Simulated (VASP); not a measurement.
Here is a VASP 6.6.1 calculation.

File INCAR:

```
PREC     = Accurate       # precision mode
ENCUT    = 520            # plane-wave cutoff, eV
EDIFF    = 1E-6           # SCF threshold, eV
ISMEAR   = 0              # smearing method
SIGMA    = 0.05           # smearing width, eV
LREAL    = F              # projectors in reciprocal space
LASPH    = T              # aspherical terms in the spheres
NELM     = 150            # most SCF steps
ALGO     = Normal         # electronic algorithm
ISIF     = 2              # what is computed and relaxed
LWAVE    = F              # write WAVECAR
LCHARG   = F              # write CHGCAR
ISPIN    = 2              # spin polarisation
MAGMOM   = 1 0 0          # initial moments
LORBIT   = 11             # projections on sites
LMAXMIX  = 4              # l up to which the mixer works
GGA      = PS             # functional
NBANDS   = 22             # bands
```

The input KPOINTS:

```
regular mesh
0
Gamma
  12 12 8
```

POSCAR

```
TaO2
1.0
    3.0086926084      0.0000000000      0.0000000000
   -1.5043463042      2.6056042310      0.0000000000
    0.0000000000      0.0000000000      5.2633381861
Ta O
1 2
Direct
    0.0000000000      0.0000000000      0.0000000000
    0.3333333333      0.6666666667      0.2125396147
    0.6666666667      0.3333333333      0.7874603853
```

Potentials or basis: VASP PAW PBE potentials, release 64 (Ta_pv, O).

Launch:

```bash
$ cat potpaw_PBE.64/Ta_pv/POTCAR potpaw_PBE.64/O/POTCAR > POTCAR
$ mpirun -np 1 vasp_std > vasp.out
```

(1) Estimate the largest force.

(2) What does it give for the pressure?

(3) Estimate the net moment.

(4) Estimate the band gap on the k mesh.

Answers

(1) 0.071 eV/Å.

(2) 0.8 GPa.

(3) 0.00 μB per cell.

(4) none (metal or under the smearing width).

Caveat: the PAW data sets were made with another functional, which shifts forces and pressure a little.

Timing: the PBEsol single point behind this (3 atoms in its input) took 2.9 min (wall time) on one MPI rank of Intel Xeon Platinum 8488C (Sapphire Rapids). The host was shared with other jobs.
